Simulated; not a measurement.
**Notes on NbCrF6**

```
Nb Cr F
1.0
     0.06540    5.59770   -0.02703
     5.64851    0.06540   -0.06177
     2.90408    2.85217   -4.19533
Nb Cr F
1 1 6
Cartesian
  8.5025 2.9550 -4.2135
  2.8722 2.8359 -0.0595
  4.3194 4.2589 -4.1878
  4.2982 1.4571 -0.0560
  4.3380 4.2544 -0.1019
  1.4532 4.2910 -0.0758
  2.9267 2.8797 -2.4056
  5.7688 5.6030 -1.8594
```

Single point with r2SCAN, collinear spin. Cutoff 500 eV, PAW datasets, 4×4×4 (shifted by 0.5, 0, 0 steps) k mesh, fermi-dirac filling (width 0.0611 eV).

Magnetic state (reached from a saved solution, and it need not be the lowest): Nb1 down, Cr2 up.

(1) Where is the largest force?

(2) What is the formation energy?

(3) Give the spin moments.

(4) Metal or insulator?

(5) Which element gives electrons and which takes them?

(6) Is the cell too large or too small?

(7) What do density and ELF say about some of the short contacts?

Origin: a strained cell with displaced atoms, so it need not be a known compound. Caveats: semilocal functionals often miss the gap of such magnets; the k mesh is coarse if the cell is a metal; atoms or cell far from equilibrium; the gap is not wide against the smearing.

Answers

(1) The largest is on F7: 5.97 eV/Å, components (0.23, -0.11, 5.97). It makes 179° with the line to a nearest neighbour, Nb1 at 1.75 Å, pointing away from it.

(2) -2.91 eV an atom against the elements' usual phases (free molecules for gases, crystals otherwise, with no correction for O₂ or N₂), so it is bound against them; other compounds may still compete. Relaxing would lower it.

(3) Nb1 -0.76, Cr2 +3.74 μB of spin moment in Bader basins; net size 3.05 μB a cell.

(4) Counting bands on this mesh leaves a gap of 0.24 eV, but it is narrow, so a finer mesh and a narrower smearing would have to settle it.

(5) Bader charges in e: Nb +2.77, Cr +1.63, F -0.76 to -0.68. In the mean Nb gives up most and F takes most.

(6) The pressure is 11.5 GPa (compression positive), so with the atoms held at these fractions the cell would first expand; the forces are large, so a full relaxation may end otherwise. The principal stresses 2.3, 10.4, 21.7 GPa differ, so its shape would change too.

(7) Nb–F at 1.75 Å: least valence density 1.41 e/Å³ and ELF 0.25 there. Cr–F at 1.98 Å: least valence density 0.47 e/Å³ and ELF 0.07 there. Both are smooth PAW fields, read partly inside the augmentation spheres.

The run behind this (8 atoms in its input) needed 3.7 min of wall time on one thread (processor not recorded). The program was a development build.
